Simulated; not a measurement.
TiO: reading a single point

```
Ti O
1.0
     0.00000    2.22734    2.22734
     2.22734    0.00000    2.22734
     2.22734    2.22734    0.00000
Ti O
1 1
Direct
  0.00000 0.00000 0.00000
  0.50000 0.50000 0.50000
```

Level: PBE, collinear spin; 420 eV; 9×9×9 Γ-centred mesh; fermi-dirac occupations (width 0.0468 eV); the program, fixed geometry.

The state carries no moments; the state need not be the lowest.

(1) Describe some of the short contacts.

(2) How is the charge shared?

(3) Is the cell too large or too small?

(4) Is there a gap?

(5) What is the formation energy?

Origin: a known structure type with other elements, at an estimated volume, so it need not be a known compound. Caveats: correlation that this level lacks may open a gap in such a compound; atoms or cell far from equilibrium.

## Answers

(1) Ti–O at 2.23 Å: least valence density 0.33 e/Å³ and ELF 0.07 there. These are pseudo-fields; inside the PAW spheres they differ from the all-electron ones.

(2) Bader charges in e: Ti +1.52, O -1.52. In the mean Ti gives up most and O takes most.

(3) The pressure is -20.2 GPa (compression positive), so with the atoms held at these fractions the cell would first shrink.

(4) It is a metal, with about 1.3 states/eV a cell as the mean within 0.25 eV of the Fermi level, mostly Ti d (90 %).

(5) -2.19 eV an atom against the elements' usual phases (free molecules for gases, crystals otherwise, with no correction for O₂ or N₂), so it is bound against them; other compounds may still compete. Relaxing would lower it.

The run behind this (2 atoms in its input) took 15 s of wall time on one thread (processor not recorded). The program was a development build.
